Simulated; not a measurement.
# Infrared modes and screening in BP (wurtzite)

Perturbation theory with PBEsol on the PBEsol cell, ground state and force constants on a 9×9×4 mesh. Values at 0 K without nuclear motion; spin polarisation is off, and the phase may be a hypothetical one.

It is hexagonal, P6_3mc (No. 186); conventional cell a = 3.180 Å, c = 5.274 Å, 11.54 Å³ an atom. B has 4 P at 1.95–1.97 Å; P has 4 B at 1.95–1.97 Å.

```
CELL_PARAMETERS angstrom
3.17952 0.00000 0.00000
-1.58976 2.75354 0.00000
0.00000 0.00000 5.27434
ATOMIC_POSITIONS crystal
B 0.33333 0.66667 0.00044
B 0.66667 0.33333 0.50044
P 0.33333 0.66667 0.37456
P 0.66667 0.33333 0.87456
```

Optical modes without the longitudinal term:
```json
{"ω (cm⁻¹)": "209", "degeneracy": "2", "IR intensity, summed over the level ((D/Å)²/amu)": "0.00"}
{"ω (cm⁻¹)": "513", "degeneracy": "1", "IR intensity, summed over the level ((D/Å)²/amu)": "0.00"}
{"ω (cm⁻¹)": "763", "degeneracy": "1", "IR intensity, summed over the level ((D/Å)²/amu)": "0.00"}
{"ω (cm⁻¹)": "770", "degeneracy": "2", "IR intensity, summed over the level ((D/Å)²/amu)": "0.00"}
{"ω (cm⁻¹)": "798", "degeneracy": "1", "IR intensity, summed over the level ((D/Å)²/amu)": "2.00"}
{"ω (cm⁻¹)": "808", "degeneracy": "2", "IR intensity, summed over the level ((D/Å)²/amu)": "3.98"}
```

All optical modes at Γ are real, from 209 to 808 cm⁻¹ without the longitudinal term; this says nothing of other wave vectors. With the long-range field the highest mode reaches 814 cm⁻¹. The program warns that the force constants, and all that is formed from them, aren't settled on this k mesh. Of the real levels 2 are infrared active, the strongest at 808 cm⁻¹.

ε∞: 9.08 along x and y, 9.60 along z. With the ions relaxed, ε⁰ is 9.2 along x and y, 9.7 along z. Born charges, averaged over directions: B -0.59, P +0.59 e.

For comparison, on the r2SCAN cell the mean ε∞ is 8.67 with r2SCAN (ground state on 9×9×4; least gap 1.19 eV), 9.10 with PBE (ground state on 9×9×4; least gap 1.04 eV).

Cost: 8 timed runs behind this took 2.4 to 35 s of wall time each (median 7.6 s), on 2 threads (processor not recorded). For example: PBE band structure (4 atoms), 2.4 s; r2SCAN single point (4 atoms), 3.4 s; PBEsol relaxation (4 atoms), 4.3 s; PBE relaxation (4 atoms), 7.2 s; r2SCAN relaxation (4 atoms), 8 s; PBEsol phonon run, 20 s. Launch command: `dft run input.yaml --threads 2 --pin off --max-ram 2211MiB --backend cpu --events-out ev --progress --plain --runs-dir out`. Each time covers all that its run computed. The program was a development build.
